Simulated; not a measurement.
All numbers below come from DFT PBE, scalar-relativistic, plane waves, PAW. All cells share a 420 eV cutoff and Γ-centred k meshes spaced at most about 0.3 Å⁻¹ (2π included). No spin polarisation.

All energies are static (0 K, no zero-point motion).

Two relaxed structures of Li₃Si₂N₃:

A.

```
CELL_PARAMETERS angstrom
4.30297 -2.60049 0.00000
4.30297 2.60049 0.00000
-1.28358 0.00000 8.13978
ATOMIC_POSITIONS crystal
Li 0.72218 0.92668 0.19668
Li 0.30047 0.71966 0.03802
Li 0.96305 0.25647 0.24311
Li 0.92668 0.72218 0.69668
Li 0.71966 0.30047 0.53802
Li 0.25647 0.96305 0.74311
Si 0.88148 0.43034 0.92032
Si 0.59021 0.16038 0.90538
Si 0.43034 0.88148 0.42032
Si 0.16038 0.59021 0.40538
N 0.21724 0.41294 0.87906
N 0.61704 0.81282 0.93031
N 0.81386 0.17701 0.76734
N 0.81282 0.61704 0.43031
N 0.41294 0.21724 0.37906
N 0.17701 0.81386 0.26734
```

B.

```
CELL_PARAMETERS angstrom
4.60243 0.00000 0.00000
1.58081 4.42408 0.00000
1.67894 1.63285 4.11139
ATOMIC_POSITIONS crystal
Li 0.90073 0.40813 0.39557
Li 0.28364 0.65596 0.46149
Li 0.83796 0.81255 0.82921
Si 0.26677 0.08517 0.86933
Si 0.52442 0.30863 0.09574
N 0.90180 0.35289 0.83697
N 0.54591 0.19430 0.49624
N 0.23876 0.68237 0.01545
```

Question: Which is lower in energy, and by how much?

Answer: B is lower, by 69 meV/atom. A has space group Cc (No. 9), 11.4 Å³/atom and a gap of 1.25 eV on its mesh; B has space group P1 (No. 1), 10.5 Å³/atom and a gap of 1.93 eV. Counting N atoms around Li and Si (those within 1.25 times the shortest such distance or 1.15 times the sum of covalent radii; a plus sign parts nearer from farther groups; a slash parts the counts of unlike sites), A has Li 3/3+1, Si 3 and B has Li 2+1/3, Si 3. A and B both hold Si–Si pairs. The denser one is the lower, and pressure would at first widen the difference. In A, around Li on its first site lie 3 N at 2.10–2.25 Å, 1 Li at 2.44 Å, 1 N at 2.50 Å and 3 Si at 2.60–2.68 Å; around Si on its first site lie 3 N at 1.73–1.79 Å, 1 Si at 2.40 Å and 2 Li at 2.60–2.63 Å; N on its first site is surrounded by 2 Si at 1.71–1.73 Å, 1 Li at 2.05 Å and 1 Li at 2.18 Å; 5 more sites not described. In B, Li on its first site has 2 N at 1.99–2.01 Å, 1 N at 2.15 Å and 4 Li at 2.56–2.67 Å; Si on its first site is surrounded by 3 N at 1.74–1.75 Å, 4 Li at 2.49–2.78 Å and 1 Si at 2.53 Å; around N on its first site lie 2 Si at 1.74–1.75 Å, 2 Li at 1.99–2.06 Å and 1 Li at 2.34 Å; 5 more sites not described. Origin: A, invented, then shaken at random and relaxed again; B, invented.

Kohn–Sham gaps at this level usually fall short of measured ones. Cells relaxed within their symmetry can be saddle points.
